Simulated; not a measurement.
# MgTl: settings compared

Launch command:

```bash
dft run input.yaml --threads 1 --pin off --max-ram 2560MiB --backend cpu --events-out ev --progress --plain --runs-dir out
```

The input file (plane waves):

```yaml
crystal:
  lattice:
    - [5.418978, 0.0, 0.0]
    - [0.0, 6.373424, 0.0]
    - [0.0, 0.0, 5.426085]
  atoms:
    - { symbol: Mg, position: [0.25, 0.86, 0.67] }
    - { symbol: Mg, position: [0.75, 0.86, 0.33] }
    - { symbol: Tl, position: [0.25, 0.4877, 0.7348] }
    - { symbol: Tl, position: [0.75, 0.4877, 0.2652] }
    - { symbol: Tl, position: [0.25, 0.0, 0.2425] }
    - { symbol: Tl, position: [0.75, 0.0, 0.7575] }
    - { symbol: Mg, position: [0.25, 0.52, 0.2] }
    - { symbol: Mg, position: [0.75, 0.52, 0.8] }
  symmetry: { tolerance: 0.0003 }
kpoints:
  mp_grid: { grid: [4, 3, 4], shift: [0, 0, 0] }
magnetization:
  spin_polarized: false
scf:
  occupations: { method: fermi_dirac }
hamiltonian:
  pseudopotentials: { kind: paw }
  xc: pbe
basis:
  ecutwfc: 420
output:
  forces: true
  stress: true
  eigenvalues: true
```

Origin of the cell: a known structure type with other elements, at an estimated volume, so it need not be a known compound.

The smearing width isn't typed, so it takes its default of 0.1 eV.

Output of this run (shortened):

```
SCF iter   1: F=—  HF=-53467.362073 eV  Δρ=1.84e-3  dr2=1.72e-2  defer=5
SCF iter   2: F=—  HF=-53467.360369 eV  Δρ=1.15e-3  dr2=7.52e-3  defer=6
SCF iter   3: F=—  HF=-53467.358924 eV  Δρ=2.32e-4  dr2=2.85e-4  defer=6
SCF iter   4: F=—  HF=-53467.358883 eV  Δρ=7.84e-5  dr2=3.17e-5  defer=6
SCF iter   5: F=—  HF=-53467.358775 eV  Δρ=3.11e-5  dr2=4.42e-6  defer=6
SCF iter   6: F=—  HF=-53467.358775 eV  Δρ=1.11e-5  dr2=5.61e-7  defer=6
SCF iter   7: F=-53467.358775 eV  HF=-53467.358775 eV  Δρ=3.90e-6  dr2=5.45e-8
SCF 1 converged in 7 iterations: F = -53467.358775 eV  dr2 = 5.45e-8
SCF converged after 7 iterations
Free energy (F): -53467.358775 eV
Harris-Foulkes:  -53467.358775 eV  (|F-HF|=1.96e-8)
Internal energy: -53467.178769 eV  (E = F + TS)
E sigma→0 (E₀):  -53467.268772 eV
Entropy (-TS):   -0.180005 eV (-22.501 meV/atom)
Fermi energy:    9.494069 eV
--- Per-component energies (eV) ---
  E_band       = -1341.266452
  E_kinetic    = 1649.957650
  E_local      = -10346.603640  (includes V_loc(G=0)·N_el)
  E_nonlocal   = 1650.390450
  E_hartree    = 3815.932773
  E_xc         = -1044.841963
  E_vxc        = -726.958667  (∫ρ·V_xc dr)
  E_paw        = -41824.684860  (= ΣΔE_a)
  E_vpaw       = -1199.919660  (= ΣTr[D̂ρ^β])
  E_aug_tail   = 0.000122  (compensation charges beyond the density's cutoff)
  E_ewald      = -7367.329301
  E_smearing   = -0.180005  (= −TS)
  Σ components = -53467.358775   (vs F -53467.358775, Δ=0.00e0)
--- Forces (eV/Å), atoms counted from 1 ---
  atom   1  Mg     0.000000     2.016511     1.545669
  atom   2  Mg     0.000000     2.016511    -1.545669
  atom   3  Tl     0.000000    -3.427583    -1.227526
  atom   4  Tl     0.000000    -3.427583     1.227526
  atom   5  Tl     0.000000     1.525806    -2.196890
  atom   6  Tl     0.000000     1.525806     2.196890
  atom   7  Mg     0.000000    -0.114753     1.176879
  atom   8  Mg     0.000000    -0.114753    -1.176879
  max |Σ_I F_I| component: 3.90e-5 eV/Å
--- Stress (GPa, compression-positive) ---
        9.874234       0.000000       0.000000
        0.000000      13.564157       0.000000
        0.000000       0.000000      17.019007
  P = ⅓ Tr σ = 13.4858 GPa (134.858 kbar)
```

The same input was run again with these changes:

1. `scf.initial_density.chi_scale` default → 0.3; `scf.occupations.method` fermi_dirac → cold; `scf.occupations.width` default → 0.005; `crystal.symmetry` { tolerance: 0.0003 } → { detect: false }
2. `scf.mixing.algorithm` default → msr1; `scf.mixing.beta` default → 0.9; `scf.mixing.ndim` default → 2; `scf.eigensolver.kind` default → davidson
3. `basis.ecutwfc` 420 → "400 eV"; `scf.convergence.dr2_threshold` default → 1.0e-06; `kpoints.mp_grid.grid` [4, 3, 4] → [3, 2, 3]
4. `scf.convergence.dr2_threshold` default → 1.0e-05

```csv
run,end,SCF iterations,P (GPa),max force component (eV/Å),gap on mesh (eV),moment (μB),ΔE(σ→0) (meV/atom)
base,converged,7,13.49,3.428,none,–,0
1,converged,9,13.42,3.422,none,–,1.66
2,converged,8,13.49,3.428,none,–,0.00
3,converged,7,13.36,3.622,none,–,-81.16
4,converged,6,13.49,3.428,none,–,0.00
```

Energies are compared only where functional, datasets, charge and starting cell are the same.

Not properties of the system: run 3 (too coarse or loose: `kpoints.mp_grid.grid` = [3, 2, 3]).

Caveats of the base run: no spin-orbit coupling, though heavy elements are present; the k mesh is coarse if the cell is a metal.

Run 3: the SCF threshold is loose for forces; the cutoff lies below the datasets' advice.
Run 4: the SCF threshold is loose for forces.

The base run took 15 s on 1 thread of Arm Neoverse V1, on a shared host, peak memory 0.41 GiB, from the program's own first density.
